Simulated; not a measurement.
A CoCuAgAu cell: elements on a fcc lattice, relaxed.

```
Co Cu Ag Au
1.0
    -3.98772    3.66221   -3.92895
     3.95400    3.61378    3.91424
     4.18796   -3.64750   -4.11448
Co Cu Ag Au
4 4 4 4
Direct
  0.74309 0.98630 0.21812
  0.97222 0.73146 0.22314
  0.75537 0.26370 0.03174
  0.54277 0.53127 0.04029
  0.21728 0.21559 0.47285
  0.48855 0.24365 0.23126
  0.00535 0.99613 0.01562
  0.25632 0.76463 0.01404
  0.74284 0.49844 0.76149
  0.49944 0.74853 0.76074
  0.98367 0.48823 0.48754
  0.75960 0.76017 0.49761
  0.27528 0.02606 0.77144
  0.01796 0.26887 0.76969
  0.48504 0.99908 0.46822
  0.24392 0.48295 0.24278
```

Computed with DFT PBE, scalar-relativistic, plane waves, PAW.

Settings: cutoff 420 eV, Γ-centred mesh 3×4×4 on the computed 16-atom cell, Gaussian smearing of 0.10 eV; collinear spin from starting moments 3 3 3 3 0 0 0 0 0 0 0 0 0 0 0 0 μB.

Q: Describe its local order.

A: Counting as bonded all pairs within 1.3 times the summed covalent radii:

| atom → neighbour | mean count | mean length (Å) | spread (Å) |
| --- | --- | --- | --- |
| Ag → Ag | 3.00 | 2.81 | 0.04 |
| Ag → Au | 3.75 | 2.97 | 0.28 |
| Ag → Co | 3.00 | 2.72 | 0.04 |
| Ag → Cu | 3.25 | 2.90 | 0.20 |
| Au → Ag | 3.75 | 2.97 | 0.28 |
| Au → Au | 2.50 | 2.83 | 0.06 |
| Au → Co | 3.00 | 2.90 | 0.22 |
| Au → Cu | 3.50 | 2.71 | 0.06 |
| Co → Ag | 3.00 | 2.72 | 0.04 |
| Co → Au | 3.00 | 2.90 | 0.22 |
| Co → Co | 3.00 | 2.54 | 0.13 |
| Co → Cu | 3.00 | 2.73 | 0.22 |
| Cu → Ag | 3.25 | 2.90 | 0.20 |
| Cu → Au | 3.50 | 2.71 | 0.06 |
| Cu → Co | 3.00 | 2.73 | 0.22 |
| Cu → Cu | 2.50 | 2.68 | 0.07 |

Angles between all pairs of such bonds at an atom (mean ± spread): 97 ± 36° at Ag, 97 ± 36° at Au, 98 ± 35° at Co, 98 ± 36° at Cu.

Q: Does it have a gap?

A: It has no gap on the mesh. One magnetic start was tried.

The final mesh leaves forces up to 0.05 eV/Å and stresses up to 0.5 GPa: the relaxation ran on a coarser mesh, so the cell's shape, its bonds and its energy belong partly to that mesh.

The relaxation stopped before its thresholds.

The k mesh is coarse. Spin-orbit coupling is left out, which matters for the bands of heavy elements.

Cost: 2 runs of about 81 core-minutes in all (earlier runs that led there not counted), on Arm Neoverse V1 (shared hosts).